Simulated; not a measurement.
**Li3ZrO: start and end of a relaxation**

The guess for Li3ZrO was proposed by analogy with related compounds (P4/nmm, No. 129). Its size is a guess.

start:

Space group P4/nmm:1 (No. 129). a = 3.200 Å, b = 3.200 Å, c = 11.300 Å, α = 90.00°, β = 90.00°, γ = 90.00°
```tsv
atom	site	symmetry	x	y	z
Li	2b	-4m2	0.5000	0.5000	0.5000
Li	2c	4mm	0.5000	0.0000	0.2900
Li	2c	4mm	0.5000	0.0000	0.6600
Zr	2c	4mm	0.5000	0.0000	0.9000
O	2c	4mm	0.5000	0.0000	0.1000
```

The calculation used DFT PBE, scalar-relativistic, plane waves, PAW. Cutoff 420 eV, Gaussian smearing, Γ-centred meshes. Cell and atoms relax first on a coarse mesh, the cell is then made exact in the group found at 0.06 to 0.08 Å, and last on a converged mesh; the steps can't lower the symmetry of their start. No spin polarisation.

end:

Space group P4/nmm:1 (No. 129). a = 3.227 Å, b = 3.227 Å, c = 15.063 Å, α = 90.00°, β = 90.00°, γ = 90.00°
| atom | site | symmetry | x | y | z |
| --- | --- | --- | --- | --- | --- |
| Li | 2b | -4m2 | 0.5000 | 0.5000 | 0.5000 |
| Li | 2c | 4mm | 0.5000 | 0.0000 | 0.2149 |
| Li | 2c | 4mm | 0.5000 | 0.0000 | 0.6644 |
| Zr | 2c | 4mm | 0.5000 | 0.0000 | 0.9268 |
| O | 2c | 4mm | 0.5000 | 0.0000 | 0.0851 |

The symmetry stays P4/nmm (No. 129). The volume per atom grows by 35.6 %, from 11.6 to 15.7 Å³. The shortest distance goes from 2.15 Å (Li–O) to 1.96 Å (Li–O). The ratio c/a of the conventional cell changes by a factor of 1.32.

```
Volume per atom                             : 15.69 Å³
Density                                     : 2.71 g/cm³
Energy over the elements                    : −0.84 eV/atom
Gap on the 10×10×2 mesh of the 10-atom cell : 0 eV (a metal)
```

The zero of energy is the elements' standard structures at the same level (O₂ as a molecule); no fitted shifts are applied.

The last run used Gaussian smearing of 0.10 eV. Symmetry constrained the relaxation, so the result can be a saddle point. Another cell of the same search, in P-3m1, lies 196 meV/atom lower, so this cell isn't the stable form at this level.

Wall times with 10 atoms in the input, where recorded: PBE single point, 69 s; PBE cell relaxation (3 runs), 1.9 to 8.7 min each. They ran on one thread of Intel Xeon at 2.5 GHz (Skylake/Cascade Lake). Launch command: `dft run input.yaml --threads 1 --pin off --max-ram 2560MiB --backend cpu --events-out ev --progress --plain --runs-dir out`. This isn't a like-for-like benchmark. The hosts were shared, and the program was a development build.
